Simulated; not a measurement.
Method: DFT PBE, scalar-relativistic, plane waves, PAW. Settings: cutoff 420 eV, Γ-centred meshes spaced at most about 0.3 Å⁻¹, and about 0.25 Å⁻¹ or finer for metals (2π included), Gaussian smearing. No spin polarisation.

Energies over the elements count from the elements' standard structures at the same level (N₂ as a molecule), with no fitted energy shifts.

These are static total energies at zero pressure. Larger cells and other orderings weren't all tried, so the list isn't exhaustive. Kohn–Sham gaps at this level usually fall short of measured ones.

A search for Li₃Ge₄N gave 4 distinct relaxed structures. Coordination counts Ge or Li atoms around N (for each partner element, those within 1.25 times its shortest distance or 1.15 times the sum of covalent radii, where it is the nearest in units of that sum or under 1.3). Cells relaxed within their symmetry can be saddle points.

Q: What is the best candidate for Li₃Ge₄N?

A: The one with space group P3m1 (No. 156), reached from: a cell proposed by chemical analogy. It has a = 3.967 Å, c = 9.729 Å, 16.6 Å³/atom, a gap of 0.26 eV on the mesh. Li on its first site is surrounded by 1 N at 1.90 Å, 3 Li at 2.69 Å and 3 Ge at 2.72 Å; Li on its second site is surrounded by 3 N at 2.34 Å, 3 Li at 2.40 Å, 3 Li at 2.69 Å and 1 Ge at 2.87 Å; around Ge on its first site lie 1 N at 1.92 Å and 3 Ge at 2.49 Å; N is surrounded by 1 Li at 1.90 Å, 1 Ge at 1.92 Å and 6 Li at 2.30–2.34 Å; 4 more sites not described. Its energy over the elements is −0.210 eV/atom. Whether it is stable depends on the other phases of the system, which aren't compared here. An observed structure of this formula, if there is one, may be missing.

```cif
data_structure
_symmetry_space_group_name_H-M 'P 1'
_symmetry_Int_Tables_number 1
_cell_length_a 3.9673
_cell_length_b 3.9673
_cell_length_c 9.7287
_cell_angle_alpha 90.000
_cell_angle_beta 90.000
_cell_angle_gamma 120.000
_cell_volume 132.61
loop_
_atom_site_label
_atom_site_type_symbol
_atom_site_fract_x
_atom_site_fract_y
_atom_site_fract_z
_atom_site_occupancy
Li1 Li 0.00000 0.00000 0.17558 1
Li2 Li 0.33333 0.66667 0.03070 1
Li3 Li 0.66667 0.33333 0.95821 1
Ge1 Ge 0.00000 0.00000 0.78289 1
Ge2 Ge 0.33333 0.66667 0.32618 1
Ge3 Ge 0.66667 0.33333 0.42767 1
Ge4 Ge 0.66667 0.33333 0.68363 1
N1 N 0.00000 0.00000 0.98015 1
```

Q: How much higher is the Cm structure with 17.9 Å³/atom and coordination N 5 (reached from: GaNi4Ge3 type (Cm))?

A: 109 meV/atom. It has no gap on its mesh. It holds Ge–Ge units of three or more atoms (shortest 2.50 Å).

Q: How much higher is the Pm structure with 18.0 Å³/atom and coordination N 6 (reached from: Ti3B4Mo type (Pm))?

A: 121 meV/atom. It has no gap on its mesh. It holds Ge–Ge chains (shortest 2.57 Å).
